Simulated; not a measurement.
input.yaml

```yaml
crystal:
  lattice:
    - [0.0, 2.1398928176, 2.1398928176]
    - [2.1398928176, 0.0, 2.1398928176]
    - [2.1398928176, 2.1398928176, 0.0]
  atoms:
    - { symbol: As, position: [0.0, 0.0, 0.0] }
hamiltonian:
  xc: lda
  pseudopotentials:
    kind: paw
    paw:
      As: "pseudopotentials/As.paw"
basis:
  ecutwfc: 420
  fft_grid_basis: typed
kpoints:
  mp_grid: { grid: [15, 15, 15], shift: [0, 0, 0] }
magnetization:
  spin_polarized: false
scf:
  occupations: { method: fermi_dirac, width: 0.1 }
  lower_state_search: "off"
output:
  stress: true
```

Output

```
Warning: the record states the generating functional pbe (its physics header spells it `PBE`), which answers neither for hamiltonian.xc's functional nor for the lda family's — results may be inconsistent (PPs are generated against a specific XC)
Engine: dft, aarch64-unknown-linux-gnu
Pseudopotentials: kind: paw
Pseudopotential: As, paw, valence charge 15, recommended cutoff 420 eV (normal) 
Functional definition: SPW92
  exchange = slater_x
  correlation = pw_c
Crystal: 1 atoms, lattice volume = 19.598 Å³
Basis set: ecut = 420 eV, 387 PW (Γ)
Bands: 12, of which v1, the nominal top of the filled ones, is band 8 counted from 1 (7 counted from 0)
Symmetry: 48 space group operations
Space group: Fm-3m (ITA 225), of the structure as read, at distance tolerance 2.7e-5 Å
k-points: 120 of 3375
Non-local potential: As, projectors of the file, l = 0: 2, l = 1: 2, l = 2: 3, l = 3: 1
PAW form: soft (Blöchl's): semilocal exchange-correlation on the pseudo side does not see the compensation charge
PAW frozen core: As, regenerated for the run's functional, and the local potential with it (the file was generated under x = pbe(κ = 0.804, μ = 0.2195149727645171), c = pbe(β = 0.06672455060314922))
PAW one-centre angular grid: As, 590 points (default); XC on 64 Gauss nodes
Initial density: superposition of atomic densities (neutral atoms: chi_scale 0, normalization atom), corrected by the library's trained network
Initial wavefunctions: pseudopotential atomic-orbital guess
Functional: x = slater, c = lda
SCF iter   1: F=—  HF=-4773.152417 eV  |F-HF|=—  |Δ(HF+E_count)|=         —  Δρ=5.11e-3  dr2=3.31e-3  ethr=1.77e-3  ⟨swp⟩=5.0  Hψ=8501  notcnv=0
SCF iter   2: F=—  HF=-4773.151317 eV  |F-HF|=—  |Δ(HF+E_count)|=   1.10e-3  Δρ=2.81e-3  dr2=1.17e-3  ethr=2.21e-5  ⟨swp⟩=1.1  Hψ=2407  notcnv=0
SCF iter   3: F=—  HF=-4773.150770 eV  |F-HF|=—  |Δ(HF+E_count)|=   5.47e-4  Δρ=3.01e-4  dr2=2.17e-5  ethr=7.77e-6  ⟨swp⟩=2.4  Hψ=1805  notcnv=0
SCF iter   4: F=—  HF=-4773.150765 eV  |F-HF|=—  |Δ(HF+E_count)|=   4.88e-6  Δρ=1.78e-4  dr2=7.16e-6  ethr=1.45e-7  ⟨swp⟩=2.0  Hψ=2313  notcnv=0
SCF iter   5: F=—  HF=-4773.150759 eV  |F-HF|=—  |Δ(HF+E_count)|=   6.18e-6  Δρ=8.37e-5  dr2=1.53e-6  ethr=4.77e-8  ⟨swp⟩=2.1  Hψ=2261  notcnv=0
SCF iter   6: F=-4773.150757 eV  HF=-4773.150757 eV  |F-HF|=6.27e-8  |Δ(HF+E_count)|=   1.42e-6  Δρ=1.31e-5  dr2=3.83e-8  ethr=6.67e-10  ⟨swp⟩=2.7  Hψ=5359  notcnv=0
SCF 1 converged in 6 iterations: F = -4773.150757 eV  dr2 = 3.83e-8
SCF converged after 6 iterations
Free energy (F): -4773.150757 eV
Harris-Foulkes:  -4773.150757 eV  (|F-HF|=6.27e-8)
Internal energy: -4773.132880 eV  (E = F + TS)
E sigma→0 (E₀):  -4773.141819 eV
Entropy (-TS):   -0.017877 eV (-17.877 meV/atom)
Fermi energy:    11.766052 eV
--- Per-component energies (eV) ---
  E_band       = -217.798435
  E_kinetic    = 102.118318
  E_local      = -1485.837627  (includes V_loc(G=0)·N_el)
  E_nonlocal   = -665.927867
  E_hartree    = 841.111069
  E_xc         = -78.892362
  E_vxc        = -79.381036  (∫ρ·V_xc dr)
  E_paw        = -1752.343737  (= ΣΔE_a)
  E_vpaw       = 228.997976  (= ΣTr[D̂ρ^β])
  E_aug_tail   = 0.000009  (compensation charges beyond the density's cutoff)
  E_ewald      = -1735.435915
  E_core_change = 2.075230  (= ΣΔE_core)
  E_smearing   = -0.017877  (= −TS)
  E_closure    = 0.000000  (closes the sum)
  Σ components = -4773.150757   (vs F -4773.150757, Δ=0.00e0)
--- Stress (GPa, compression-positive) ---
       -6.219125       0.000000      -0.000000
        0.000000      -6.219125       0.000000
        0.000000      -0.000000      -6.219125
  P = ⅓ Tr σ = -6.2191 GPa (-62.191 kbar)
```

Cost: the run behind this took 1 s on 2 threads of Arm Neoverse V1. The host was shared, so the time is rough. The program was a development build.
